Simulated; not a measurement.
MgCu2-type ThOs2

Level of theory: DFT, PBE, scalar-relativistic, no spin polarisation; plane waves to 420 eV with PAW datasets, 8×8×8 k-mesh, Gaussian smearing of 0.05 eV; PAW files: the program's generated set soft_2.

```
Th Os
1.0
     0.00000    3.86160    3.86160
     3.86160    0.00000    3.86160
     3.86160    3.86160    0.00000
Th Os
2 4
Direct
  0.75000 0.75000 0.75000
  0.50000 0.50000 0.50000
  0.12500 0.12500 0.12500
  0.62500 0.12500 0.12500
  0.12500 0.62500 0.12500
  0.12500 0.12500 0.62500
```

The start was a prototype's sites filled with these elements; the Crystallography Open Database holds the compound in this structure.

The cell is relaxed to zero pressure at this level.

The cell has space group Fd-3m (read at 0.01 Å). In it the stress is 0.00, 0.00, 0.00, 0.00, 0.00, 0.00 GPa and the largest force component 0.000 eV/Å. Each change below starts from this cell, without further relaxation. Stress is in GPa, positive in compression, in the order xx, yy, zz, yz, xz, xy; energies are counted from the cell above and are free energies with the smearing's entropy, which match forces and stress in a metal.

Question: What happens when atom 3 (Os) is moved by 0.02 Å along x?

Answer: The energy changes by 1.2 meV per cell, and the force on it along the shift is -0.115 eV/Å (−F/u = 5.76 eV/Å²). Stress: 0.01, 0.02, 0.02, 0.00, 0.00, 0.00.
| atom | Fx (eV/Å) | Fy | Fz |
| --- | --- | --- | --- |
| Th1 | 0.028 | -0.023 | -0.023 |
| Th2 | 0.028 | -0.023 | -0.023 |
| Os3 | -0.115 | -0.016 | -0.016 |
| Os4 | -0.043 | 0.027 | 0.027 |
| Os5 | 0.051 | -0.027 | 0.062 |
| Os6 | 0.051 | 0.062 | -0.027 |
In a harmonic crystal the energy would rise by −½F·u = ½ × 5.76 × 0.02² eV = 1.2 meV, which matches.

Question: One atom was moved along a Cartesian axis, and these forces appeared. Which atom, and about how far?
```tsv
atom	Fx (eV/Å)	Fy	Fz
Th1	0.093	0.093	0.107
Th2	0.089	0.089	0.116
Os3	-0.102	-0.102	-0.167
Os4	-0.250	0.103	0.208
Os5	0.103	-0.250	0.208
Os6	0.067	0.067	-0.471
```

Answer: Atom 6 (Os) is moved by 0.08 Å along z; the energy changes by 18.6 meV per cell.

Question: What stress follows from an engineering strain of 2 % in xy, atoms carried along?

Answer: 0.04, 0.04, 0.01, 0.00, 0.00, -0.60 GPa; the energy changes by 4.4 meV per cell.
```tsv
atom	Fx (eV/Å)	Fy	Fz
Th1	0.000	0.000	-0.023
Th2	0.000	0.000	0.023
Os3	0.000	0.000	0.000
Os4	0.000	0.000	0.000
Os5	0.000	0.000	0.000
Os6	0.000	0.000	0.000
```
The change of the stress over the strain gives a clamped-atom stiffness of about 30 GPa for this component.
In a harmonic crystal the energy would rise by V(½Cε² − σ₀ε), with σ₀ the stress of the unstrained cell, = 4.3 meV, which matches.

Question: What stress follows from an engineering strain of 3 % in yz, atoms carried along?

Answer: 0.09, 0.06, 0.06, -0.91, 0.00, 0.00 GPa; the energy changes by 9.8 meV per cell.
| atom | Fx (eV/Å) | Fy | Fz |
| --- | --- | --- | --- |
| Th1 | -0.036 | 0.000 | 0.000 |
| Th2 | 0.036 | 0.000 | 0.000 |
| Os3 | 0.000 | 0.000 | 0.000 |
| Os4 | 0.000 | 0.000 | 0.000 |
| Os5 | 0.000 | 0.000 | 0.000 |
| Os6 | 0.000 | 0.000 | 0.000 |
The change of the stress over the strain gives a clamped-atom stiffness of about 30 GPa for this component.
In a harmonic crystal the energy would rise by V(½Cε² − σ₀ε), with σ₀ the stress of the unstrained cell, = 9.8 meV, which matches.

Question: All atoms and the cell are disturbed at random:
```xyz
6
Lattice="0.0859 3.9046 3.8840 3.7916 0.1046 3.8652 3.8707 3.9649 0.0256" Properties=species:S:1:pos:R:3 pbc="T T T"
Th    5.8190    5.8784    5.8140
Th    3.8450    4.1017    3.7388
Os    0.8460    1.0162    1.0909
Os    0.9925    3.0363    2.9774
Os    3.1027    1.0493    2.9168
Os    2.8285    2.8601    0.9553
```
Give the energy change, the stress and the forces.

Answer: 598.3 meV per cell; stress 7.41, 6.00, 6.59, -0.17, 0.80, -2.75 GPa.
```
atom  Fx (eV/Å)      Fy      Fz
 Th1     -0.214   1.412  -0.487
 Th2      0.513  -1.219   1.194
 Os3      1.247   0.329   0.184
 Os4      1.010  -1.256  -0.595
 Os5     -2.218   0.583  -0.534
 Os6     -0.338   0.151   0.237
```

Question: All atoms and the cell are disturbed at random:
```
CELL_PARAMETERS angstrom
-0.02655 3.84831 3.85528
3.85545 -0.01019 3.83892
3.84659 3.82309 -0.00133
ATOMIC_POSITIONS crystal
Th 0.74826 0.75376 0.74900
Th 0.50513 0.49797 0.48976
Os 0.13571 0.12120 0.12508
Os 0.62037 0.12453 0.11860
Os 0.12853 0.62425 0.12581
Os 0.11201 0.12828 0.64175
```
Give the energy change, the stress and the forces.

Answer: 49.1 meV per cell; stress 2.07, 2.52, 2.41, -0.12, 0.04, 0.38 GPa.
```
atom  Fx (eV/Å)      Fy      Fz
 Th1     -0.387  -0.034   0.063
 Th2      0.267   0.028  -0.014
 Os3      0.306  -0.184  -0.108
 Os4      0.341   0.265   0.014
 Os5     -0.133  -0.043  -0.135
 Os6     -0.395  -0.031   0.180
```

Scalar-relativistic only: spin–orbit splittings of the heavy atoms' levels are missing.

Cost: 7 timed runs behind this (PBE single point; inputs of 6 atoms) took 9.3 to 44 s of wall time each (median 27 s), on 4 threads of Arm Neoverse V1. Launch command: `dft run input.yaml --threads 4 --pin off --max-ram 8192MiB --backend cpu --events-out ev --progress --plain --runs-dir out`. The hosts were shared, and the program was a development build.
